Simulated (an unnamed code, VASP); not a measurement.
**ZrS3 in VASP and in the unnamed code**

```xyz
8
Lattice="5.7187 0.0000 0.0000 -2.8593 4.9525 0.0000 0.0000 0.0000 4.8318" Properties=species:S:1:pos:R:3 pbc="T T T"
Zr    0.0000    3.3017    1.2080
Zr    2.8593    1.6508    3.6239
S     2.8593    3.1674    1.2080
S    -1.3134    4.0600    3.6239
S     1.5460    0.8926    1.2080
S     0.0000    1.7851    3.6239
S     4.1727    0.8926    1.2080
S     1.3134    4.0600    3.6239
```

Alike in both runs: functional PBE; k mesh 3 × 3 × 4; occupations gaussian, width 0.1 eV; no spin polarisation.

The unnamed code relaxed the structure, and its values are those at the end. VASP's run is a single point on that final structure, the one shown.

|  | VASP | unnamed code |
| --- | --- | --- |
| version | VASP 6.6.1 | unnamed code |
| potentials or method | VASP PAW PBE potentials, release 64 (Zr_sv, S) | scalar-relativistic, plane waves, PAW |
| plane-wave cutoff (eV) | 520 | 420 |
| valence electrons in the cell | 60 | 60 |

```tsv
	VASP	unnamed code	unnamed code less VASP
gap on the k mesh at the Fermi level (eV)	none	none	-
pressure (GPa)	-0.1	0.0	+0.09
rms of the force components (eV/Å)	0.004	0.001	-0.0030
```

A gap of «none» marks a metal or a gap that the smearing closes. The functional is the same, so the differences come from potentials, cutoffs and numerics.

Caveats: the k mesh is coarse (spacing up to 0.42 Å⁻¹), so the values aren't converged.

Time and hardware:

- unnamed code: 59 s of wall time on 1 thread (processor not recorded), started by `dft run input.yaml --threads 1 --pin off --max-ram 2560MiB --backend cpu --events-out ev --progress --plain --runs-dir out`.

Each run was timed once on a host shared with other jobs, which can slow it. The unnamed code's time covers its whole relaxation, of 8 steps. The unnamed code was a development build.
